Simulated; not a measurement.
Relaxing BaNa3

The calculation used DFT PBE, scalar-relativistic, plane waves, PAW. Cutoff 420 eV, Γ-centred k mesh, Gaussian smearing, no spin polarisation in the final step.

The start puts BaNa3 on the Na3As structure type (P6_3/mmc, No. 194), with Ba in place of As, at a guessed volume.

```yaml
crystal:
  lattice:
    - [5.34455, 0.00000, 0.00000]
    - [-2.67227, 4.62852, 0.00000]
    - [0.00000, 0.00000, 9.33706]
  atoms:
    - { symbol: Na, position: [0.00000, 0.00000, 0.25000] }
    - { symbol: Na, position: [0.00000, 0.00000, 0.75000] }
    - { symbol: Na, position: [0.33333, 0.66667, 0.58330] }
    - { symbol: Na, position: [0.66667, 0.33333, 0.08330] }
    - { symbol: Na, position: [0.33333, 0.66667, 0.91670] }
    - { symbol: Na, position: [0.66667, 0.33333, 0.41670] }
    - { symbol: Ba, position: [0.33333, 0.66667, 0.25000] }
    - { symbol: Ba, position: [0.66667, 0.33333, 0.75000] }
```

Cell and atoms relax at zero pressure; the relaxation can't lower the symmetry of the start. After a coarse first stage the cell is made exact in the group found at 0.06 Å.

Energies over the elements count from the elements' standard structures at the same level, with no empirical corrections.

Q: Describe the relaxed structure.

A: It keeps P6_3/mmc (No. 194). The result has the Na3As structure. Conventional cell: a = 6.477 Å, c = 11.268 Å. Na on Wyckoff site b (2 atoms of the primitive cell) has 3 Ba at 3.74 Å and 6 Na at 4.12 Å; Na on Wyckoff site f (4 atoms of the primitive cell) has 1 Na at 3.47 Å, 4 Ba at 3.90–4.12 Å and 6 Na at 4.12–4.32 Å; Ba has 11 Na at 3.74–4.12 Å.

```xyz
8
Lattice="6.4767 0.0000 0.0000 -3.2384 5.6090 0.0000 0.0000 0.0000 11.2684" Properties=species:S:1:pos:R:3 pbc="T T T"
Na    0.0000    0.0000    2.8171
Na    0.0000    0.0000    8.4513
Na    0.0000    3.7394    6.7163
Na    3.2384    1.8697    1.0821
Na    0.0000    3.7394   10.1862
Na    3.2384    1.8697    4.5520
Ba    0.0000    3.7394    2.8171
Ba    3.2384    1.8697    8.4513
```

Q: What are its volume, energy, density and gap?

A: The volume per atom is 51.17 Å³ and the density is 1.67 g/cm³. The energy over the elements is 0.18 eV/atom. The gap on the 6×6×4 mesh is 0 eV (a metal).

The final run used a 6×6×4 mesh on its 8-atom cell and 0.10 eV smearing. The k mesh leaves about 4 meV/atom of noise in metals. A structure relaxed within its symmetry needn't be a true minimum.

Cost: 3 runs of about 5.1 core-minutes in all, on Intel Xeon Platinum 8259CL (Skylake/Cascade Lake) (shared hosts).